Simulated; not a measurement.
**Mn3PdN, a cell with some sites substituted**

```
Pd Mn N
1.0
     3.99705   -0.03086   -0.00456
    -0.03086    4.02794   -0.01592
    -0.00456   -0.01592    3.97495
Pd Mn N
1 3 1
Direct
  0.99510 0.03826 0.00944
  0.00131 0.52517 0.50264
  0.42701 0.97178 0.56883
  0.53260 0.48694 0.99466
  0.49162 0.51496 0.45619
```

Method: PBE, non-collinear spin; PAW, plane waves to 420 eV, 5×5×5 (shifted by 0, 0.5, 0 steps) mesh, fermi-dirac occupations (width 0.1 eV), atoms fixed.

Magnetic state (reached from a saved solution, and it need not be the lowest): Mn2 along (-0.39, 0.92, 0.00), Mn3 along (-0.48, -0.88, 0.00), Mn4 along (1.00, 0.09, 0.00).

(1) Give the spin moments.

(2) Metal or insulator?

(3) Is the cell too large or too small?

(4) Which element gives electrons and which takes them?

Origin: a cell with some sites substituted, so it need not be a known compound. Caveats: semilocal functionals often miss the gap of such magnets; the k mesh is coarse if the cell is a metal; atoms or cell far from equilibrium.

## Answers

(1) Mn2 3.17, Mn3 3.29, Mn4 3.10 μB of spin moment in Bader basins; net size 0.39 μB a cell.

(2) It is a metal, with about 3.1 states/eV a cell as the mean within 0.25 eV of the Fermi level, mostly Mn d (75 %).

(3) The pressure is -3.6 GPa (compression positive), so with the atoms held at these fractions the cell would first shrink; the forces are large, so a full relaxation may end otherwise. The principal stresses -6.8, -4.2, 0.3 GPa differ, so its shape would change too.

(4) Bader charges in e: Mn +0.76 to +0.79, Pd -0.85, N -1.50. In the mean Mn gives up most and N takes most.

The run behind this (5 atoms in its input) took 2.2 min of wall time on 2 threads (processor not recorded). The program was a development build.
